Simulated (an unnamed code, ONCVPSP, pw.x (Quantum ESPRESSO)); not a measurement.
## Equation-of-state test of one ONCV potential (As (Z = 33))

* Element: As (Z = 33)
* Generator: ONCVPSP 4.0.1.1 (patched build)
* Type: optimised norm-conserving Vanderbilt (ONCV)
* Functional: LDA (Perdew-Wang 92)
* Relativity: scalar-relativistic
* Frozen core: [Ar] 3d10
* Valence charge: 5
* Reference configuration: 4s2 4p3
* Partial waves: 4s: rc 1.65 bohr, ncon 3, nbas 7, qcut 4.9 1/bohr, 1 projector; 4p: rc 2.00 bohr, ncon 4, nbas 8, qcut 4.3 1/bohr, 2 projectors, debl 3.3 Ha; d scattering state at 0.15 Ha: rc 2.15 bohr, ncon 4, nbas 8, qcut 4.1 1/bohr, 2 projectors, debl 2.5 Ha
* Local potential: polynomial inside 1.30 bohr (lpopt 5, dvloc0 0 Ha)
* Core correction: Teter function fitted to the true core (icmod 2), fcfact 0.5

Atomic tests: cutoffs needed: 9.8 Ha and 16 Ha (the cutoffs (Ha) at which the residual kinetic energy of the hardest occupied pseudo-wave falls to 1 and 0.1 mHa per electron) The cutoffs count occupied waves only; projector 2 of the d channel, the hardest unoccupied one, needs 60 Ha at the loose tolerance.; ghost test: no bound ghost flagged; GHOST(+) flagged for s at 6.9 eV; largest excitation error: -0.8 meV (all-electron minus pseudo) for 4s2 4p1, out of 4 test configurations.

Crystal test: bcc As in pw.x 7.5, no spin, 14³ k-points, Fermi–Dirac smearing 0.01 Ry, cutoffs 50/200 Ry. The reference is all-electron LAPW (unnamed code) with the same functional, mesh and smearing; V0 and B0 come from Birch–Murnaghan fits to the pressures at five volumes. Errors are pseudo minus all-electron; Δ is the rms difference of the E(V) curves that follow from these fits, minima aligned, over ±6 % about the mean V0. Mesh and smearing are coarse, so the numbers serve the comparison and aren't converged zero-temperature values; the lattice is a test structure that the element need not adopt.

```
V (Å³/atom)  P all-electron (GPa)  P pseudo (GPa)
     16.961                  5.73            4.36
     17.408                  2.75            1.49
     17.854                  0.14           -1.02
     18.300                 -2.15           -3.22
     18.747                 -4.16           -5.15
```

All-electron: a0 = 3.295 Å (V0 = 17.88 Å³/atom), B0 = 97.1 GPa.

Pseudopotential: mean pressure error (GPa): -1.17; a0 (Å): 3.281; a0 error (%): -0.40; B0 error (%): +1.2; Δ (meV/atom): 4.6. The generator flags a localised state at positive energy (s at 7 eV).

Question: At the middle volume, how do free energy and pressure move when the wave cutoff is lowered (ecutrho kept at four times it)?

Answer:

```csv
cutoff (Ry),shift of F (meV/atom),shift of P (GPa)
22,+27.9,-0.68
30,+11.7,-0.04
40,+2.1,+0.03
```

The run at the middle volume (104 k-points, 5 iterations) took about 10 s on one core of a shared host (Neoverse-N1, 64 threads, 124 GiB, load 53).
